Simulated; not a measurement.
**What a trial cell of Mg2S relaxes into**

These are results of DFT PBE, scalar-relativistic, plane waves, PAW, not measurements. Cutoff 420 eV, Γ-centred k mesh, Gaussian smearing, no spin polarisation in the final step.

Mg2S was placed on the 3R molybdenite structure type (R3m, No. 160), with S in place of Mo, Mg in place of S, at a guessed volume.

```yaml
crystal:
  lattice:
    - [1.59561, 0.92123, 6.17797]
    - [-1.59561, 0.92123, 6.17797]
    - [0.00000, -1.84245, 6.17797]
  atoms:
    - { symbol: Mg, position: [0.74840, 0.74840, 0.74840] }
    - { symbol: Mg, position: [0.58490, 0.58490, 0.58490] }
    - { symbol: S, position: [0.00000, 0.00000, 0.00000] }
```

Cell and atoms relax at zero pressure; the relaxation can't lower the symmetry of the start. After a coarse first stage the cell is made exact in the group found at 0.06 Å.

Formation energies are uncorrected and refer to the elements' standard structures at the same level.

Problem. What does it relax into?

Solution. It keeps R3m (No. 160). The result has the 3R molybdenite structure. Conventional cell: a = 3.583 Å, c = 17.015 Å. Mg on Wyckoff site a (1 atom of the primitive cell) has 3 S at 2.61 Å; Mg on Wyckoff site a (1 atom of the primitive cell) has 3 S at 2.59 Å; S has 6 Mg at 2.59–2.61 Å.

```
Mg S
1.0
     1.79143    1.03428    5.67173
    -1.79143    1.03428    5.67173
     0.00000   -2.06857    5.67173
Mg S
2 1
Cartesian
  0.0000 0.0000 12.9208
  0.0000 0.0000 9.7733
  0.0000 0.0000 17.0075
```

Problem. What are its volume, energy, density and gap?

Solution. The volume per atom is 21.02 Å³. The density is 2.12 g/cm³ and the energy over the elements is -0.78 eV/atom. The gap on the 18×18×18 mesh is 0 eV (a metal).

The final run used a 18×18×18 mesh on its 3-atom cell and 0.10 eV smearing. For metals, differences of a few meV/atom aren't resolved. A structure relaxed within its symmetry needn't be a true minimum. The steps took roughly 6 core-minutes in all.

Hardware used for the timed run behind this: one thread of Arm Neoverse V1. The host was shared with other jobs. The program was a development build.
